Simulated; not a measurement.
SrZrO3 built on the cubic perovskite prototype: a single-point calculation (r2SCAN+SOC). The cell was relaxed with r2SCAN and then strained (uniaxial +4.0 % along z, other directions held), with the atoms relaxed again with r2SCAN; k points keep the names of the unstrained zone.

input.yaml:
```yaml
crystal:
  lattice:
    - [4.1476675949, 0.0, 0.0]
    - [0.0, 4.1476675949, 0.0]
    - [0.0, 0.0, 4.3135742987]
  atoms:
    - { symbol: Sr, position: [0.0, 0.0, 0.0] }
    - { symbol: Zr, position: [0.5, 0.5, 0.5] }
    - { symbol: O, position: [0.5, 0.5, 0.0] }
    - { symbol: O, position: [0.5, 0.0, 0.5] }
    - { symbol: O, position: [0.0, 0.5, 0.5] }
kpoints:
  mp_grid: { grid: [6, 6, 6] }
  band_path:
    path: [[0.0, 0.0, 0.0], [0.0, 0.5, 0.0], [0.5, 0.5, 0.0], [0.5, 0.5, 0.5]]
    npoints: 1
hamiltonian:
  xc: r2scan
scf:
  occupations: { method: fixed }
  n_extra_bands: 10
magnetization:
  noncollinear: true
  spin_orbit: true
output:
  forces: true
  stress: true
  eigenvalues: true
  write_density: true
  write_potential: true
  elf: true
  volumetric_format: npy
```

It took 6.4 s on 1 × NVIDIA H100 80GB HBM3 with 2 threads of AMD EPYC 7R13 Processor (Zen 3), with other jobs on the host, load about 2.1 per core; peak host memory 1.5 GiB.

Output, abridged:
```
scf.n_extra_bands = 10 over 40 filled bands (N_el = 40.0): the run solves 50 bands
Functional definition: r2SCAN
Crystal: 5 atoms, lattice volume = 74.207 Å³
Basis set: ecut = 500 eV, 1879 PW (Γ)
Symmetry: 16 space group operations + 16 with time reversal
Magnetic group: BNS 123.340 (UNI 1000)
k-points: 40 of 216
NSCF: frozen V_eff on 4 k-points
Free energy (F): -9456.242714 eV
Fermi energy:    8.273704 eV
--- Stress (GPa, compression-positive) ---
       -2.920252       0.000000       0.000000
        0.000000      -2.920252       0.000000
        0.000000       0.000000     -11.087714
  P = ⅓ Tr σ = -5.6427 GPa (-56.427 kbar)
```

The file bands.tsv (bands near the Fermi energy, numbered from 0, rounded):
```tsv
# k_distance	band_30	band_31	band_32	band_33	band_34	band_35	band_36	band_37	band_38	band_39	band_40	band_41	band_42	band_43	band_44	band_45	band_46	band_47
# fermi_ev = 8.273704
# [0, 0, 0] at k_distance = 0.000000
# [0, 0.5, 0] at k_distance = 0.757436
# [0.5, 0.5, 0] at k_distance = 1.514872
# [0.5, 0.5, 0.5] at k_distance = 2.243176
# levels_relative_to = fermi_ev
0.000	-0.978	-0.978	-0.963	-0.963	-0.477	-0.477	-0.377	-0.377	-0.335	-0.335	3.690	3.690	3.731	3.731	3.878	3.878	4.994	4.994
0.757	-2.013	-2.013	-1.753	-1.753	-1.580	-1.580	-0.619	-0.619	-0.511	-0.511	4.129	4.129	6.237	6.237	6.319	6.319	6.840	6.840
1.515	-2.464	-2.464	-1.323	-1.323	-1.319	-1.319	-0.989	-0.989	-0.048	-0.048	6.214	6.214	6.266	6.266	6.909	6.909	7.180	7.180
2.243	-3.319	-3.319	-3.288	-3.288	-0.076	-0.076	-0.063	-0.063	0.000	0.000	6.533	6.533	6.542	6.542	6.731	6.731	7.315	7.315
```
In order the rows are Γ, X, M, R.

Planar averages along the third cell vector, from rho_z.tsv and v_z.tsv (valence density with its augmentation; electrostatic potential energy of an electron, of which only differences have a meaning):
```
z (Å)  ρ (e/Å³)  v_es (eV)
 0.00     0.769      -5.11
 0.27     0.663      -2.07
 0.54     0.407       4.35
 0.81     0.205       8.74
 1.08     0.143       9.62
 1.35     0.239       8.55
 1.62     0.565       4.03
 1.89     1.058      -1.72
 2.29     1.232      -3.57
 2.56     0.813       0.93
 2.83     0.369       6.89
 3.10     0.168       9.33
 3.37     0.156       9.44
 3.64     0.290       7.13
 3.91     0.542       1.03
 4.18     0.743      -4.30
```

The r2SCAN+SOC gap is indirect, 3.69 eV (R to Γ), below the direct gap of 4.02 eV at Γ. Edges are sought over the mesh and the listed points. With the atoms held, the mean pressure is -5.64 GPa (compression positive).

(Simulation; no magnetic order is allowed.)
